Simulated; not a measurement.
# ZnSnO3 (cubic perovskite type): maximally localised Wannier functions

Aim: build maximally localised Wannier functions for ZnSnO3 (cubic perovskite type) from several sets of trial orbitals, and check spreads and centres, and how well the models interpolate the bands. Plan: PBE, anion s p, 4×4×4; PBE, anion s p, 6×6×6; PBE, anion p, 4×4×4; PBE, metal d and anion p, 4×4×4; PBE, metal d, 4×4×4; r2SCAN, anion s p, 4×4×4; r2SCAN, metal d, 4×4×4; r2SCAN, metal d and anion p, 4×4×4 (level, trial orbitals, Wannier mesh).

Method: plane waves, PAW.

1 further run of the same task is left out (it didn't finish).

### 1 The structure to begin with

It takes space group Pm-3m (No. 221, cubic). Conventional cell: a = 3.973 Å, b = 3.973 Å, c = 3.973 Å, α = 90.00°, β = 90.00°, γ = 90.00°. Zn (site symmetry m-3m) is surrounded by 12 O at 2.81 Å. Around Sn (site symmetry m-3m) lie 6 O at 1.99 Å. Around O (site symmetry 4/mmm) lie 2 Sn at 1.99 Å and 4 Zn at 2.81 Å.

Coordinates:

```cif
data_structure
_symmetry_space_group_name_H-M 'Pm-3m'
_symmetry_Int_Tables_number 221
_cell_length_a 3.9732
_cell_length_b 3.9732
_cell_length_c 3.9732
_cell_angle_alpha 90.000
_cell_angle_beta 90.000
_cell_angle_gamma 90.000
_cell_volume 62.72
loop_
_atom_site_label
_atom_site_type_symbol
_atom_site_symmetry_multiplicity
_atom_site_Wyckoff_symbol
_atom_site_fract_x
_atom_site_fract_y
_atom_site_fract_z
_atom_site_occupancy
Zn1 Zn 1 a 0.00000 0.00000 0.00000 1
Sn1 Sn 1 b 0.50000 0.50000 0.50000 1
O1 O 3 c 0.50000 0.50000 0.00000 1
```

The cell was relaxed beforehand with r2SCAN; those runs aren't shown. No run includes spin-orbit coupling, which matters for Sn.

### 2 PBE, anion s p, 4×4×4

File input.yaml:

```yaml
crystal:
  lattice:
    - [3.9731655901, 0.0, 0.0]
    - [0.0, 3.9731655901, 0.0]
    - [0.0, 0.0, 3.9731655901]
  atoms:
    - { symbol: Zn, position: [0.0, 0.0, 0.0] }
    - { symbol: Sn, position: [0.5, 0.5, 0.5] }
    - { symbol: O, position: [0.5, 0.5, 0.0] }
    - { symbol: O, position: [0.5, 0.0, 0.5] }
    - { symbol: O, position: [0.0, 0.5, 0.5] }
kpoints:
  mp_grid: { grid: [6, 6, 6] }
  band_path:
    path:
      - [[0.0, 0.0, 0.0], [-1.151034026811e-50, 0.5, -4.847343763366e-35], [0.5, 0.5, -9.694687526733e-35], [0.0, 0.0, 0.0], [0.5, 0.5, 0.5], [-1.151034026811e-50, 0.5, -4.847343763366e-35]]
      - [[0.5, 0.5, 0.5], [0.5, 0.5, -9.694687526733e-35]]
    npoints: 10
hamiltonian:
  xc: pbe
scf:
  occupations: { method: fermi_dirac, width: 0.02 }
  n_extra_bands: 6
output:
  forces: false
  stress: false
  eigenvalues: true
  wannier:
    kmesh: [4, 4, 4]
    projections: [{ species: O, l: s, shell: 2 }, { species: O, l: p, shell: 2 }]
    minimise: true
    write_hr: true
    conv_tol: 1.0e-08
    max_iter: 3000
```

On the command line:

```bash
$ dft run input.yaml --threads 2 --pin off --max-ram 29491MiB --backend cpu --events-out ev --progress --plain --runs-dir out
```

Log:

```text
scf.n_extra_bands = 6 over 22 filled bands (N_el = 44.0): the run solves 28 bands
Engine: dft, x86_64-unknown-linux-gnu
Pseudopotentials: kind: paw
Pseudopotential: Zn, paw, valence charge 12, recommended cutoff 420 eV (normal), Zn.paw
Pseudopotential: Sn, paw, valence charge 14, recommended cutoff 420 eV (normal), Sn.paw
Pseudopotential: O, paw, valence charge 6, recommended cutoff 420 eV (normal), O.paw
Functional definition: PBE
  parameter kappa = 0.804
  parameter beta = 0.06672455060314922
  exchange = pbe_x(kappa = kappa, mu = beta*pi^2/3)
  correlation = pbe_c(beta = beta)
Crystal: 5 atoms, lattice volume = 62.721 Å³
Basis set: ecut = 420 eV, 1237 PW (Γ)
Bands: 28, of which v1, the nominal top of the filled ones, is band 22 counted from 1 (21 counted from 0)
Symmetry: 48 space group operations
Space group: Pm-3m (ITA 221), of the structure as read, at distance tolerance 4.0e-5 Å
k-points: 20 of 216
Non-local potential: Zn, projectors of the file, l = 0: 2, l = 1: 2, l = 2: 3, l = 3: 1
Non-local potential: Sn, projectors of the file, l = 0: 2, l = 1: 2, l = 2: 2, l = 3: 2
Non-local potential: O, projectors of the file, l = 0: 2, l = 1: 2, l = 2: 1
PAW form: soft (Blöchl's): semilocal exchange-correlation on the pseudo side does not see the compensation charge
PAW one-centre angular grid: Zn, 590 points (default); XC on 64 Gauss nodes
PAW one-centre angular grid: Sn, 590 points (default); XC on 64 Gauss nodes
PAW one-centre angular grid: O, 110 points (default); XC on 64 Gauss nodes
Initial density: superposition of atomic densities (neutral atoms: chi_scale 0, normalization atom), corrected by the library's trained network
Initial wavefunctions: pseudopotential atomic-orbital guess
Functional: x = pbe(κ = 0.804, μ = 0.2195149727645171), c = pbe(β = 0.06672455060314922)
SCF iter   1: F=—  HF=-11042.201410 eV  |F-HF|=—  |Δ(HF+E_count)|=         —  Δρ=6.39e-3  dr2=3.78e-2  ethr=1.77e-3  ⟨swp⟩=6.0  Hψ=2521  notcnv=0
preconditioner: auto → Resta (q_TF=auto, 2.572 Å⁻¹)  ε∞=4.7  [insulator: Δε(μ)=0.191 eV  Ē_g=16.209 eV  σ=0.020 eV  W_gap=0.61  n_scr=18 (ndim 8)  ℏωp=31.1 eV  f_vac=0.000  D(μ)=0.79/eV (n_scr^D=0)  ε∞_Penn≈4.7]
SCF iter   2: F=—  HF=-11042.195441 eV  |F-HF|=—  |Δ(HF+E_count)|=   5.97e-3  Δρ=3.51e-3  dr2=1.29e-2  ethr=8.60e-5  ⟨swp⟩=2.0  Hψ=885  notcnv=0  defer=16
SCF iter   3: F=—  HF=-11042.191703 eV  |F-HF|=—  |Δ(HF+E_count)|=   3.74e-3  Δρ=7.74e-4  dr2=1.03e-3  ethr=2.94e-5  ⟨swp⟩=2.8  Hψ=910  notcnv=0  defer=19
SCF iter   4: F=—  HF=-11042.191422 eV  |F-HF|=—  |Δ(HF+E_count)|=   2.81e-4  Δρ=6.53e-4  dr2=1.28e-4  ethr=2.35e-6  ⟨swp⟩=2.0  Hψ=905  notcnv=0  defer=19
SCF iter   5: F=—  HF=-11042.191334 eV  |F-HF|=—  |Δ(HF+E_count)|=   8.83e-5  Δρ=1.60e-4  dr2=7.00e-6  ethr=2.91e-7  ⟨swp⟩=2.0  Hψ=681  notcnv=0  defer=19
SCF iter   6: F=—  HF=-11042.191338 eV  |F-HF|=—  |Δ(HF+E_count)|=   4.48e-6  Δρ=2.80e-5  dr2=2.93e-7  ethr=1.59e-8  ⟨swp⟩=2.0  Hψ=760  notcnv=0  defer=19
SCF iter   7: F=-11042.191338 eV  HF=-11042.191338 eV  |F-HF|=4.78e-9  |Δ(HF+E_count)|=   4.76e-8  Δρ=3.62e-6  dr2=3.87e-9  ethr=2.27e-10  ⟨swp⟩=7.1  Hψ=1674  notcnv=0
the search or the solves at the SCF's close seem to have found levels that the self-consistency loop had missed (the run counts 1). By its estimate they hold under 1e-12 electrons; where the run keeps them, the occupations were computed again with them
SCF 1 converged in 7 iterations: F = -11042.191338 eV  dr2 = 3.87e-9
NSCF: frozen V_eff on 62 k-points
NSCF: frozen V_eff on 13 k-points
the Wannier pass solved 13 of the 64 points of its mesh, and has the states at the others by symmetry: states obtained by the crystal's operations at points that were solved too leave a residual of 2.69e-13 eV (read by the count's bands and the next), within 4.17e-6 eV
NSCF: frozen V_eff on 13 k-points
the Wannier pass solved 13 of the 64 points of its mesh, and has the states at the others by symmetry: states obtained by the crystal's operations at points that were solved too leave a residual of 2.81e-13 eV (read by the count's bands and the next), within 4.17e-6 eV
SCF converged after 7 iterations
Free energy (F): -11042.191338 eV
Harris-Foulkes:  -11042.191338 eV  (|F-HF|=4.78e-9)
Internal energy: -11042.189967 eV  (E = F + TS)
E sigma→0 (E₀):  -11042.190652 eV
Entropy (-TS):   -0.001371 eV (-0.274 meV/atom)
Fermi energy:    8.212684 eV
--- Per-component energies (eV) ---
  E_band       = -49.968941
  E_kinetic    = 845.823466
  E_local      = -3420.055562  (includes V_loc(G=0)·N_el)
  E_nonlocal   = 738.459178
  E_hartree    = 1551.821688
  E_xc         = -733.899610
  E_vxc        = -422.320277  (∫ρ·V_xc dr)
  E_paw        = -6461.037912  (= ΣΔE_a)
  E_vpaw       = -895.524580  (= ΣTr[D̂ρ^β])
  E_aug_tail   = 0.006927  (compensation charges beyond the density's cutoff)
  E_ewald      = -3563.308141
  E_smearing   = -0.001371  (= −TS)
  E_closure    = 0.000000  (closes the sum)
  Σ components = -11042.191338   (vs F -11042.191338, Δ=0.00e0)
--- Band table (eV; the first three rows and the last of 20) ---
  k-point 0: bands = ["-12.5906", "-12.5906", "-11.3271", "-11.3271", "-11.3271", "-10.4403", "-6.3794", "-6.3794", "1.7601", "1.7601", "1.7843", "1.7843", "1.7843", "2.7783", "2.7783", "2.7783", "6.9021", "6.9021", "6.9021", "7.0749", "7.0749", "7.0749", "7.1765", "10.7972", "17.3392", "17.3392", "17.3392", "18.7724"]
  k-point 1: bands = ["-12.5892", "-12.4909", "-11.3342", "-11.3342", "-11.3268", "-10.3130", "-6.8330", "-6.3733", "1.7367", "1.7367", "1.7412", "1.7714", "1.7846", "2.9229", "2.9229", "2.9443", "5.8250", "6.8514", "6.8514", "7.0080", "7.0683", "7.0683", "8.2828", "11.5917", "15.9596", "17.0220", "17.0220", "19.1762"]
  k-point 2: bands = ["-12.5864", "-12.2897", "-11.3482", "-11.3482", "-11.3264", "-9.8747", "-7.8832", "-6.3611", "1.6617", "1.6617", "1.7030", "1.7852", "1.7959", "3.2147", "3.2147", "3.3418", "4.7810", "6.6585", "6.6585", "6.8829", "7.1242", "7.1242", "9.5853", "13.1648", "14.4326", "16.4952", "16.4952", "20.1015"]
  k-point 19: bands = ["-11.7310", "-11.7310", "-11.3855", "-11.3855", "-11.3855", "-8.7623", "-8.7623", "-8.7623", "-1.0958", "1.7976", "1.7976", "1.7976", "1.8240", "1.8240", "4.6276", "4.6276", "4.6276", "7.5799", "7.5799", "8.0143", "8.1684", "8.1684", "8.1684", "16.3478", "16.3478", "16.3478", "16.3767", "16.3767"]
Wannier search: line search 1 of at most 3000: gauge-dependent spread (as the search counts it) 2.9845359 Å², largest recent change 1.9e-1 Å² and fall left 1.9e-4 Å² against conv_tol 1.0e-8 Å², 0 stops escaped
WARN: <dir> 232 periodic images of 226 elements of H(R) lie 4.88e-4 to 1.95e-3 Å beyond their element's nearest image, near the 9.77e-4 Å window within which an element is shared among its images; whether they share it moves the interpolated H(k) by 1.8e-2 eV (Frobenius norm, root mean square over the Brillouin zone); at the model's own mesh points H(k) does not change
```

It took 5 s on 2 threads of AMD EPYC 7R13 (Zen 3), shared host; peak memory 0.49 GiB.

wannier.win names the bands that the functions span: 6-8, combinations of 9-23 (counted from 1; 22 are filled by count, though the bands overlap). Combinations are drawn from entangled bands, so such a model needn't follow any one band.

The head of wannier.spreads.toml:

```toml
omega_i_ang2 = 12.088810689319885
omega_d_ang2 = 0.0012719604633793867
omega_od_ang2 = 1.6525221905613539
omega_total_ang2 = 13.742604840344619
least_projectability = 0.7639520655145596
b_vectors_match_mmn = true
n_iter = 49
converged = true
rejected_fitted_steps = 1
```

The functions (centres in Å, on-site energies from the highest level of the last filled band):

```csv
n,x,y,z,spread (Å²),on-site (eV),nearest atoms,distance (Å)
1,2.096,1.877,0.415,1.196,-8.377,O3,0.44
2,1.877,0.416,2.094,1.196,-8.386,O4,0.44
3,0.000,1.748,2.006,1.094,-3.821,O5,0.24
4,2.094,1.879,-0.417,1.197,-8.396,O3,0.44
5,1.748,1.969,0.001,1.094,-3.819,O3,0.24
6,2.004,2.225,0.001,1.094,-3.819,O3,0.24
7,1.971,0.000,1.748,1.094,-3.818,O4,0.24
8,2.225,0.000,2.006,1.094,-3.821,O4,0.24
9,1.878,-0.416,2.094,1.196,-8.385,O4,0.44
10,0.000,2.003,1.748,1.094,-3.818,O5,0.24
11,0.416,2.095,2.094,1.196,-8.385,O5,0.44
12,-0.416,2.096,2.094,1.196,-8.386,O5,0.44
```

The largest hoppings ⟨m, 0|H|n, R⟩, one of each Hermitian pair (signs follow the phases of the functions):

```csv
m,n,R,distance (Å),t (eV)
1,4,0 0 0,0.83,4.185
11,12,0 0 0,0.83,-4.184
2,9,0 0 0,0.83,4.184
1,5,0 0 0,0.55,3.168
1,6,0 0 0,0.55,-3.168
2,8,0 0 0,0.55,-3.167
3,12,0 0 0,0.55,-3.167
7,9,0 0 0,0.55,-3.166
10,11,0 0 0,0.55,3.166
8,9,0 0 0,0.55,3.166
3,11,0 0 0,0.55,-3.166
2,7,0 0 0,0.55,3.164
10,12,0 0 0,0.55,3.164
4,6,0 0 0,0.55,3.162
```

Interpolated bands at the corners of the path, eV from the highest level of the last filled band (the lowest 4 left out):

```csv
point,e5,e6,e7,e8,e9,e10,e11,e12
Γ,-5.40,-5.40,-1.28,-1.28,-1.28,-1.10,-1.10,-1.10
X,-4.81,-4.41,-3.95,-1.64,-1.64,-1.36,-1.02,-1.02
M,-4.55,-4.18,-2.43,-2.43,-1.32,-1.32,-0.61,0.00
Γ,-5.40,-5.40,-1.28,-1.28,-1.28,-1.10,-1.10,-1.10
R,-3.55,-3.55,-3.55,-0.60,-0.60,-0.01,-0.01,-0.01
X,-4.81,-4.41,-3.95,-1.64,-1.64,-1.36,-1.02,-1.02
R,-3.55,-3.55,-3.55,-0.60,-0.60,-0.01,-0.01,-0.01
M,-4.55,-4.18,-2.43,-2.43,-1.32,-1.32,-0.61,0.00
```

Along the path each interpolated band stays within 0.02, 0.01, 0.01, 0.16, 0.08, 0.10, 0.32, 0.05, 0.02, 0.05, 0.02, 0.01 eV of the nearest computed level, from the lowest band up.

### 3 PBE, anion s p, 6×6×6

input.yaml, as its differences from that of step 2:

```diff
@@ -28,3 +28,3 @@
   wannier:
-    kmesh: [4, 4, 4]
+    kmesh: [6, 6, 6]
     projections: [{ species: O, l: s, shell: 2 }, { species: O, l: p, shell: 2 }]
@@ -34 +34,5 @@
     max_iter: 3000
+  write_density: true
+  write_potential: true
+  elf: true
+  volumetric_format: npy
```

On the command line:

```bash
$ dft run input.yaml --threads 2 --pin off --max-ram 29491MiB --backend cpu --events-out ev --progress --plain --runs-dir out
```

Log (excerpt; [...] marks lines left out):

```text
scf.n_extra_bands = 6 over 22 filled bands (N_el = 44.0): the run solves 28 bands
[...]
Pseudopotentials: kind: paw
Pseudopotential: Zn, paw, valence charge 12, recommended cutoff 420 eV (normal), Zn.paw
Pseudopotential: Sn, paw, valence charge 14, recommended cutoff 420 eV (normal), Sn.paw
Pseudopotential: O, paw, valence charge 6, recommended cutoff 420 eV (normal), O.paw
Functional definition: PBE
[...]
Crystal: 5 atoms, lattice volume = 62.721 Å³
Basis set: ecut = 420 eV, 1237 PW (Γ)
[...]
Entropy (-TS):   -0.001371 eV (-0.274 meV/atom)
Fermi energy:    8.212684 eV
[...]
--- Band table (eV; the first three rows and the last of 20) ---
[... band rows left out ...]
[...]
Wannier search: line search 1 of at most 3000: gauge-dependent spread (as the search counts it) 3.1810689 Å², largest recent change 2.4e-1 Å² and fall left 1.8e-4 Å² against conv_tol 1.0e-8 Å², 0 stops escaped
WARN: <dir> 372 periodic images of 348 elements of H(R) lie 4.88e-4 to 1.95e-3 Å beyond their element's nearest image, near the 9.77e-4 Å window within which an element is shared among its images; whether they share it moves the interpolated H(k) by 1.1e-2 eV (Frobenius norm, root mean [...]
```

Run time: 8.4 s. Hardware: 2 threads of AMD EPYC 7R13 (Zen 3), shared host; peak memory 0.63 GiB.

wannier.win names the bands that the functions span: 6-8, combinations of 9-23 (counted from 1; 22 are filled by count, though the bands overlap). Combinations are drawn from entangled bands, so such a model needn't follow any one band.

The head of wannier.spreads.toml:

```toml
omega_i_ang2 = 14.049592244395598
omega_d_ang2 = 0.0010761676353098102
omega_od_ang2 = 1.795489104174694
omega_total_ang2 = 15.8461575162056
least_projectability = 0.7607278492772519
b_vectors_match_mmn = true
n_iter = 48
converged = true
rejected_fitted_steps = 0
```

The functions (centres in Å, on-site energies from the highest level of the last filled band):

```csv
n,x,y,z,spread (Å²),on-site (eV),nearest atoms,distance (Å)
1,2.096,2.093,0.416,1.488,-8.362,O3,0.44
2,1.971,0.001,2.225,1.155,-3.864,O4,0.24
3,0.000,1.749,1.968,1.155,-3.866,O5,0.24
4,2.098,2.096,-0.413,1.484,-8.335,O3,0.44
5,1.749,2.008,-0.001,1.155,-3.867,O3,0.24
6,2.002,1.749,-0.001,1.155,-3.864,O3,0.24
7,1.875,0.413,1.878,1.484,-8.335,O4,0.44
8,2.224,0.001,1.965,1.155,-3.867,O4,0.24
9,1.878,-0.416,1.880,1.488,-8.362,O4,0.44
10,0.000,2.005,2.225,1.155,-3.866,O5,0.24
11,0.414,2.095,1.877,1.486,-8.348,O5,0.44
12,-0.414,2.096,1.878,1.486,-8.348,O5,0.44
```

Along the path each interpolated band stays within 0.00, 0.01, 0.01, 0.14, 0.07, 0.10, 0.22, 0.01, 0.01, 0.02, 0.02, 0.01 eV of the nearest computed level, from the lowest band up.

[end of part 1 of 3]
